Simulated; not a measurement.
**A plane-wave run on K₃ClO**

The input, for the program (plane waves, PAW):

```yaml
crystal:
  lattice:
    - [5.123779, 0.0, 0.0]
    - [0.0, 5.123779, 0.0]
    - [0.0, 0.0, 5.123779]
  atoms:
    - { symbol: O, position: [0.0, 0.0, 0.0] }
    - { symbol: Cl, position: [0.5, 0.5, 0.5] }
    - { symbol: K, position: [0.5, 0.0, 0.0] }
    - { symbol: K, position: [0.0, 0.5, 0.0] }
    - { symbol: K, position: [0.0, 0.0, 0.5] }
  symmetry: { tolerance: 0.0003 }
kpoints:
  mp_grid: { grid: [5, 5, 5], shift: [0, 0, 0] }
  band_path:
    path:
      - [0.0, 0.0, 0.0]
      - [0.0, 0.5, 0.0]
      - [0.5, 0.5, 0.0]
      - [0.0, 0.0, 0.0]
      - [0.5, 0.5, 0.5]
      - [0.0, 0.5, 0.0]
      - [0.5, 0.5, 0.5]
      - [0.5, 0.5, 0.0]
    npoints: 8
magnetization:
  spin_polarized: false
scf:
  occupations: { method: gaussian, width: 0.0402 }
  lower_state_search: "off"
  max_iter: 200
hamiltonian:
  pseudopotentials: { kind: paw }
  xc: pbe
basis:
  ecutwfc: 420
  fft_grid_basis: typed
output:
  forces: true
  stress: true
  eigenvalues: true
  bader: true
  populations: true
  elf: true
  write_potential: true
  volumetric_format: npy
  dos:
    e_range: [-12, 8]
    de: 0.05
    projected: { site_lists: { Cl: [Cl], K: [K], O: [O] } }
checkpoint:
  read: saved_state
```

The saved state is an earlier solution for the same cell, perhaps on another mesh. 

Excerpt of what it printed:

```
Pseudopotentials: kind: paw
Pseudopotential: O, paw, valence charge 6, recommended cutoff 420 eV (normal), O.paw
Pseudopotential: Cl, paw, valence charge 7, recommended cutoff 420 eV (normal), Cl.paw
Pseudopotential: K, paw, valence charge 9, recommended cutoff 420 eV (normal), K.paw
Functional definition: PBE
  exchange = pbe_x(kappa = kappa, mu = beta*pi^2/3)
  correlation = pbe_c(beta = beta)
Crystal: 5 atoms, lattice volume = 134.515 Å³
Basis set: ecut = 420 eV, 2601 PW (Γ), exchange–correlation on 72×72×72 points (8 copies of the dense FFT grid, shifted against one another)
Bands: 25, of which v1, the nominal top of the filled ones, is band 20 counted from 1 (19 counted from 0)
Symmetry: 48 space group operations
Space group: Pm-3m (ITA 221), of the structure as read, at distance tolerance 1.5e-3 Å
k-points: 10 of 125
Initial density: read from a saved state, or passed on in memory by an earlier SCF of this step, an earlier step, the calling program or the single point that the run made first
Functional: x = pbe(κ = 0.804, μ = 0.2195), c = pbe(β = 0.0667)
SCF iter   1: F=—  Δρ=2.31e-4  dr2=7.33e-5
SCF iter   2: F=—  Δρ=1.38e-4  dr2=2.94e-5
SCF iter   3: F=—  Δρ=1.40e-4  dr2=2.39e-5
SCF iter   4: F=—  Δρ=2.21e-5  dr2=8.05e-7
SCF iter   5: F=-6264.6917 eV  Δρ=5.06e-6  dr2=4.00e-8
Free energy (F): -6264.6917 eV
Harris-Foulkes:  -6264.6917 eV  (|F-HF|=1.31e-7)
Internal energy: -6264.6917 eV  (E = F + TS)
E sigma→0 (E₀):  -6264.6917 eV
Fermi energy:    5.1758 eV
--- Per-component energies (eV) ---
  E_band       = -326.5037
  E_kinetic    = 1101.4647
  E_local      = -2442.3149  (includes V_loc(G=0)·N_el)
  E_nonlocal   = 114.7782
  E_hartree    = 866.4955
  E_xc         = -589.3057
  E_vxc        = -714.5988  (∫ρ·V_xc dr)
  E_paw        = -3162.5493  (= ΣΔE_a)
  E_vpaw       = -118.8308  (= ΣTr[D̂ρ^β])
  E_aug_tail   = 0.0025  (compensation charges beyond the density's cutoff)
  E_ewald      = -2153.2626
  E_smearing   =  0.0000  (= −TS)
--- Forces (eV/Å), atoms counted from 1 ---
  atom   1  O      0.0000     0.0000     0.0000
  atom   2  Cl     0.0000     0.0000     0.0000
  atom   3  K      0.0000     0.0000     0.0000
  atom   4  K      0.0000     0.0000     0.0000
  atom   5  K      0.0000     0.0000     0.0000
--- Stress (GPa, compression-positive) ---
        1.2272       0.0000       0.0000
        0.0000       1.2272       0.0000
        0.0000       0.0000       1.2272
  P = ⅓ Tr σ = 1.2272 GPa (12.272 kbar)
--- Löwdin populations: 5 sites ---
  site symbol       q [e]
     0      O      7.3566
     1     Cl      7.6772
     2      K      8.2116
     3      K      8.2116
     4      K      8.2116
  spilling = 0.0083 (of n_electrons = 40.0000)
--- Bader charges: 5 sites ---
  site symbol  charge [e]  shift [e]
     0      O     -1.4713     0.0002
     1     Cl     -0.8747     0.0000
     2      K      0.7820     0.0001
     3      K      0.7820     0.0001
     4      K      0.7820     0.0001
```

Total energies depend on the potentials used, so only differences within one code and one set of settings carry meaning.

Origin: a known structure type with other elements, at an estimated volume, so it need not be a known compound.

Cost: the run behind this (5 atoms in its input) took 28 s of wall time on one thread (processor not recorded). The program was a development build.
